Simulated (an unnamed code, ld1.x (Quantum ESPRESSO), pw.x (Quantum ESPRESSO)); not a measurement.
**What a changed setting does to a pw.x run (bcc Al)**

Potential: norm-conserving Troullier–Martins (Kleinman–Bylander form), ld1.x (Quantum ESPRESSO) 7.5, PBE; core [Ne], reference 3s2 3p1; waves: 3p (bound): rc 2.85 bohr; 3d channel at 0.2 Ry: rc 2.60 bohr; 3s (bound): rc 1.65 bohr; local part: the s channel; core correction: none.

The reference run (k-mesh 14³, cutoffs 40/160 Ry, Fermi–Dirac 0.01 Ry, mixing_beta 0.4, conv_thr 1e-9, no spin) gives 0.41 GPa at 16.945 Å³/atom, where all-electron LAPW gives 0.07 GPa. This run, with its own iteration cap, changes smearing to box, a wrong or extreme entry chosen on purpose.

```
&control
  calculation='scf', prefix='x', pseudo_dir='./', outdir='./tmp', tstress=.true., disk_io='none'
/
&system
  ibrav=0, nat=1, ntyp=1, ecutwfc=40, ecutrho=160, nbnd=8,
  occupations='smearing', smearing='box', degauss=0.01
/
&electrons
  conv_thr=1e-09, mixing_beta=0.4, electron_maxstep=70
/
ATOMIC_SPECIES
Al 1.0 Al.UPF
CELL_PARAMETERS angstrom
  -1.61805716 1.61805716 1.61805716
  1.61805716 -1.61805716 1.61805716
  1.61805716 1.61805716 -1.61805716
ATOMIC_POSITIONS crystal
Al 0.0000 0.0000 0.0000
K_POINTS automatic
14 14 14 0 0 0
```

```bash
pw.x < Al.scf.in > Al.scf.out
```

Question: How does the run end?

Answer: It stops with "set_occupations: smearing box unknown".

```
Error in routine  set_occupations (1):
      smearing box unknown
```

Timing: one of the runs behind this took 1.3 s on one thread (processor not recorded).
